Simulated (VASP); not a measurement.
Crystal: SiH8N2F6.

```
Si F N H
1.0
     0.00000    4.19750    4.19750
     4.19750    0.00000    4.19750
     4.19750    4.19750    0.00000
Si F N H
1 6 2 8
Cartesian
  0.0000 0.0000 0.0000
  1.7000 4.1975 4.1975
  6.6950 4.1975 4.1975
  4.1975 1.7000 4.1975
  4.1975 6.6950 4.1975
  4.1975 4.1975 1.7000
  4.1975 4.1975 6.6950
  2.0987 2.0987 2.0987
  6.2962 6.2962 6.2962
  2.6934 2.6934 2.6934
  5.7016 5.7016 5.7016
  2.6934 1.5041 1.5041
  5.7016 6.8909 6.8909
  1.5041 2.6934 1.5041
  6.8909 5.7016 6.8909
  1.5041 1.5041 2.6934
  6.8909 6.8909 5.7016
```

The cell comes from a database or a generator and needn't be the stable form of this composition.

* Program: VASP 6.6.1
* Task: relaxation of cell and atoms
* Functional: PBE
* Dispersion: D3(BJ)
* Potentials or basis: VASP PAW PBE potentials, release 64 (Si, F, N, H)
* Cutoff: 600 eV
* k mesh: 4 × 4 × 4
* Occupations: gaussian, width 0.05 eV
* Spin: no spin polarisation

At the start: pressure 0.5 GPa; volume 8.70 Å³/atom.

Where does the relaxation end?

Over 12 steps the energy falls by 7.2 meV/atom and the volume is 8.05 Å³/atom (-7.5 %); space group Fm-3m (No. 225, to 0.05 Å).

Step by step:
| step | energy change (eV) | largest force (eV/Å) | pressure (GPa) | volume (Å³) |
| --- | --- | --- | --- | --- |
| 1 | 0.0000 | 0.7280 | 0.47 | 147.91 |
| 2 | -0.0447 | 0.2473 | -2.38 | 148.46 |
| 3 | -0.0546 | 0.0301 | -1.57 | 148.29 |
| 4 | -0.0687 | 0.1668 | -0.87 | 146.63 |
| 5 | -0.0773 | 0.4209 | 0.36 | 143.92 |
| 6 | -0.0818 | 0.4019 | 0.35 | 143.50 |
| 7 | -0.0941 | 0.3459 | 0.35 | 142.23 |
| 8 | -0.1119 | 0.2364 | 0.37 | 139.71 |
| 9 | -0.1197 | 0.0265 | 0.56 | 134.77 |
| 10 | -0.1214 | 0.0894 | 0.49 | 136.23 |
| 11 | -0.1224 | 0.0339 | 0.16 | 136.67 |
| 12 | -0.1225 | 0.0057 | -0.01 | 136.89 |

Final structure:
```
Si F N H
1.0
     0.00000    4.09055    4.09055
     4.09055    0.00000    4.09055
     4.09055    4.09055    0.00000
Si F N H
1 6 2 8
Direct
  0.00000 0.00000 0.00000
  0.78932 0.21068 0.21068
  0.21068 0.78932 0.78932
  0.21068 0.78932 0.21068
  0.78932 0.21068 0.78932
  0.21068 0.21068 0.78932
  0.78932 0.78932 0.21068
  0.25000 0.25000 0.25000
  0.75000 0.75000 0.75000
  0.32241 0.32241 0.32241
  0.67759 0.67759 0.67759
  0.03276 0.32241 0.32241
  0.96724 0.67759 0.67759
  0.32241 0.03276 0.32241
  0.67759 0.96724 0.67759
  0.32241 0.32241 0.03276
  0.67759 0.67759 0.96724
```

Timing: the PBE+D3(BJ) cell relaxation behind this (17 atoms in its input) took 8.1 min (wall time) on one MPI rank of Intel Xeon Platinum 8488C (Sapphire Rapids). The command was `mpirun -np 1 vasp_std > vasp.out`. The host was shared, so the time is rough.
